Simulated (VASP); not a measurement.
## AlP: single point with PBE

Crystal: AlP.

```xyz
8
Lattice="-2.7543 0.0000 -2.7543 -2.7543 -5.5087 2.7543 -2.7543 5.5087 2.7543" Properties=species:S:1:pos:R:3 pbc="T T T"
Al   -2.7543   -2.7543    2.7543
Al   -2.7543    0.0000    0.0000
Al   -5.5087    0.0000    2.7543
Al   -2.7543    2.7543    2.7543
P    -4.1315   -4.1315    1.3772
P    -1.3772   -1.3772    1.3772
P    -4.1315   -1.3772    4.1315
P    -4.1315    1.3772    1.3772
```

The cell was built by a generator and needn't be a form met in nature.

The cell isn't the ideal one: cell x4.

```
Program                : VASP 6.6.1
Task                   : single point
Functional             : PBE
Potentials or basis    : VASP PAW PBE potentials, release 64 (Al, P)
Cutoff                 : 520 eV
k mesh                 : 4 × 2 × 2
Occupations            : gaussian, width 0.1 eV
Spin                   : no spin polarisation
Dipole correction      : no
Further INCAR settings : ALGO = Fast; EDIFF = 1e-06; NBANDS = 26
```

```yaml
Pressure: -0.1 GPa
Band_gap_on_the_k_mesh: 1.62 eV
```

Levels at points of the mesh, in eV from the valence-band top:
| k point | band 12 | band 13 | band 14 | band 15 | band 16 | band 17 | band 18 | band 19 | band 20 | band 21 |
| --- | --- | --- | --- | --- | --- | --- | --- | --- | --- | --- |
| (0.00, 0.00, 0.00) | -0.75 | -0.75 | 0.00 | 0.00 | 0.00 | 1.62 | 2.47 | 2.71 | 2.71 | 3.08 |
| (0.50, 0.00, 0.00) | -2.75 | -2.73 | -2.73 | -0.82 | -0.82 | 3.73 | 3.73 | 4.32 | 4.32 | 5.80 |
| (0.00, 0.50, 0.00) | -1.51 | -0.44 | -0.44 | -0.43 | -0.43 | 2.79 | 2.79 | 3.21 | 3.21 | 5.10 |
| (0.50, 0.50, 0.00) | -2.60 | -1.51 | -1.51 | -1.51 | -1.51 | 2.79 | 2.79 | 2.79 | 2.79 | 5.25 |
| (0.00, 0.50, 0.50) | -1.26 | -1.26 | -1.26 | -0.83 | -0.83 | 2.85 | 2.85 | 3.73 | 3.73 | 4.04 |
| (0.50, 0.50, 0.50) | -2.05 | -0.75 | -0.75 | -0.75 | -0.75 | 1.62 | 1.62 | 2.47 | 2.47 | 2.71 |

Run time: 34 s on 1 thread of AMD EPYC 9R45 (Zen 5), on a shared host, peak memory 0.21 GiB.

Caveat: the k mesh is coarse (spacing up to 0.49 Å⁻¹), so the values aren't converged; the run breaks the cell's symmetry a little. A k mesh can miss the band edges.
